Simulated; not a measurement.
## LaN: strain and displacement

```
La N
1.0
     0.00000    2.80644    2.80644
     2.80644    0.00000    2.80644
     2.80644    2.80644    0.00000
La N
1 1
Cartesian
  0.0000 0.0000 0.0000
  1.4032 1.4032 1.4032
```

Atoms are numbered in the order listed.

The structure comes from a relaxation in the same program, started in the zincblende type, and has space group F-43m. Whether it is a known phase or the ground state wasn't checked.

No spin–orbit coupling, which matters for the heavy atoms here.

Method: DFT, PBE, all-electron LAPW, scalar-relativistic.

Sampling and basis: a Γ-centred 11×11×11 k mesh, Fermi–Dirac smearing of 0.05 eV, basis error target 1 meV/atom, no spin polarisation.

The unchanged cell is at 0.03 GPa.

x, y and z are the Cartesian axes of the cell as listed; fractional coordinates follow a strain, and an engineering shear is twice the off-diagonal strain component.

(1) One change gave: energy change under 1 meV/atom; stress change (xx, yy, zz, yz, xz, xy) 0.10, 0.10, -0.22, 0.00, 0.00, 0.00 GPa, compression positive; gap on the k mesh 1.23 → 1.20 eV. Which change was it?
A. xy engineering shear strain of +3 %
B. atom 2 (N) moved by (0.0000, 0.0000, 0.0500) Å
C. z strained by +1 % at fixed volume

Answers

(1) C. For xy engineering shear strain of +3 %: energy change +2 meV/atom; stress change (xx, yy, zz, yz, xz, xy) 0.07, 0.07, 0.03, 0.00, 0.00, -1.16 GPa, compression positive; change of the force on La1 (0.000, 0.000, 0.096) eV/Å; gap on the k mesh 1.23 → 1.21 eV. For atom 2 (N) moved by (0.0000, 0.0000, 0.0500) Å: energy change +3 meV/atom; stress change (xx, yy, zz, yz, xz, xy) 0.09, 0.09, 0.03, 0.00, 0.00, -0.58 GPa, compression positive; change of the force on N2 (0.000, 0.000, -0.244) eV/Å; gap on the k mesh 1.23 → 1.21 eV.

Cost: 4 timed runs behind this (inputs of 2 atoms) needed 28 to 87 s of wall time each, on one thread (processor not recorded). The program was a development build.
